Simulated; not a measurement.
Input

```yaml
crystal:
  lattice:
    - [0.0, 2.4195485438, 2.4195485438]
    - [2.4195485438, 0.0, 2.4195485438]
    - [2.4195485438, 2.4195485438, 0.0]
  atoms:
    - { symbol: Fe, position: [0.125, 0.125, 0.125] }
    - { symbol: Fe, position: [0.875, 0.875, 0.875] }
hamiltonian:
  xc: revpbe
  pseudopotentials:
    kind: paw
    paw:
      Fe: "pseudopotentials/Fe.paw"
basis:
  ecutwfc: 420
  fft_grid_basis: typed
kpoints:
  mp_grid: { grid: [13, 13, 13], shift: [0, 0, 0] }
magnetization:
  spin_polarized: false
scf:
  occupations: { method: fermi_dirac, width: 0.1 }
  lower_state_search: "off"
output:
  stress: true
```

Terminal output

```
Engine: dft, aarch64-unknown-linux-gnu
Pseudopotentials: kind: paw
Pseudopotential: Fe, paw, valence charge 16, recommended cutoff 420 eV (normal) 
Functional definition: revPBE
  parameter kappa = 1.245
  parameter beta = 0.06672455060314922
  exchange = pbe_x(kappa = kappa, mu = beta*pi^2/3)
  correlation = pbe_c(beta = beta)
Crystal: 2 atoms, lattice volume = 28.329 Å³
Basis set: ecut = 420 eV, 537 PW (Γ)
Bands: 20, of which v1, the nominal top of the filled ones, is band 16 counted from 1 (15 counted from 0)
Symmetry: 48 space group operations
Space group: Fd-3m (ITA 227), of the structure as read, at distance tolerance 3.0e-5 Å
k-points: 84 of 2197
Non-local potential: Fe, projectors of the file, l = 0: 3, l = 1: 2, l = 2: 3, l = 3: 1
PAW form: soft (Blöchl's): semilocal exchange-correlation on the pseudo side does not see the compensation charge
PAW frozen core: Fe, regenerated for the run's functional, and the local potential with it (the file was generated under x = pbe(κ = 0.804, μ = 0.2195149727645171), c = pbe(β = 0.06672455060314922))
PAW one-centre angular grid: Fe, 590 points (default); XC on 64 Gauss nodes
Initial density: superposition of atomic densities (neutral atoms: chi_scale 0, normalization atom), corrected by the library's trained network
Initial wavefunctions: pseudopotential atomic-orbital guess
Functional: x = revpbe(κ = 1.245, μ = 0.2195149727645171), c = pbe(β = 0.06672455060314922)
SCF iter   1: F=—  HF=-8965.218389 eV  |F-HF|=—  |Δ(HF+E_count)|=         —  Δρ=1.62e-2  dr2=5.06e-2  ethr=1.77e-3  ⟨swp⟩=4.2  Hψ=6404  notcnv=0
SCF iter   2: F=—  HF=-8965.210704 eV  |F-HF|=—  |Δ(HF+E_count)|=   7.68e-3  Δρ=5.07e-3  dr2=5.82e-3  ethr=1.58e-4  ⟨swp⟩=2.0  Hψ=2587  notcnv=0
SCF iter   3: F=—  HF=-8965.209587 eV  |F-HF|=—  |Δ(HF+E_count)|=   1.12e-3  Δρ=1.61e-3  dr2=8.44e-4  ethr=1.82e-5  ⟨swp⟩=2.1  Hψ=2166  notcnv=0
SCF iter   4: F=—  HF=-8965.209505 eV  |F-HF|=—  |Δ(HF+E_count)|=   8.21e-5  Δρ=5.91e-4  dr2=6.45e-5  ethr=2.64e-6  ⟨swp⟩=2.0  Hψ=2364  notcnv=0
SCF iter   5: F=—  HF=-8965.209507 eV  |F-HF|=—  |Δ(HF+E_count)|=   2.61e-6  Δρ=1.09e-4  dr2=4.80e-6  ethr=2.01e-7  ⟨swp⟩=2.1  Hψ=3054  notcnv=0
SCF iter   6: F=—  HF=-8965.209508 eV  |F-HF|=—  |Δ(HF+E_count)|=   3.74e-7  Δρ=4.78e-5  dr2=6.05e-7  ethr=1.50e-8  ⟨swp⟩=1.0  Hψ=1680  notcnv=0
SCF iter   7: F=-8965.209508 eV  HF=-8965.209508 eV  |F-HF|=2.23e-9  |Δ(HF+E_count)|=   1.13e-7  Δρ=1.10e-5  dr2=2.18e-8  ethr=3.13e-10  ⟨swp⟩=4.8  Hψ=6266  notcnv=0
SCF 1 converged in 7 iterations: F = -8965.209508 eV  dr2 = 2.18e-8
SCF converged after 7 iterations
Free energy (F): -8965.209508 eV
Harris-Foulkes:  -8965.209508 eV  (|F-HF|=2.23e-9)
Internal energy: -8965.127999 eV  (E = F + TS)
E sigma→0 (E₀):  -8965.168753 eV
Entropy (-TS):   -0.081509 eV (-40.754 meV/atom)
Fermi energy:    14.061230 eV
--- Per-component energies (eV) ---
  E_band       = -570.931282
  E_kinetic    = 713.490046
  E_local      = -5250.195200  (includes V_loc(G=0)·N_el)
  E_nonlocal   = 433.020935
  E_hartree    = 2219.789515
  E_xc         = -236.195725
  E_vxc        = -303.815906  (∫ρ·V_xc dr)
  E_paw        = -2741.435931  (= ΣΔE_a)
  E_vpaw       = -603.023435  (= ΣTr[D̂ρ^β])
  E_aug_tail   = 0.001817  (compensation charges beyond the density's cutoff)
  E_ewald      = -4103.534824
  E_core_change = -0.068632  (= ΣΔE_core)
  E_smearing   = -0.081509  (= −TS)
  E_closure    = 0.000000  (closes the sum)
  Σ components = -8965.209508   (vs F -8965.209508, Δ=0.00e0)
--- Stress (GPa, compression-positive) ---
        6.498405      -0.000000       0.000000
        0.000000       6.498405       0.000000
       -0.000000      -0.000000       6.498405
  P = ⅓ Tr σ = 6.4984 GPa (64.984 kbar)
```

Time and hardware: the revPBE equation of state behind this (2 atoms in its input) took 1.4 s on 2 threads of Arm Neoverse V1. The host was shared, so the time is rough. The program was a development build.
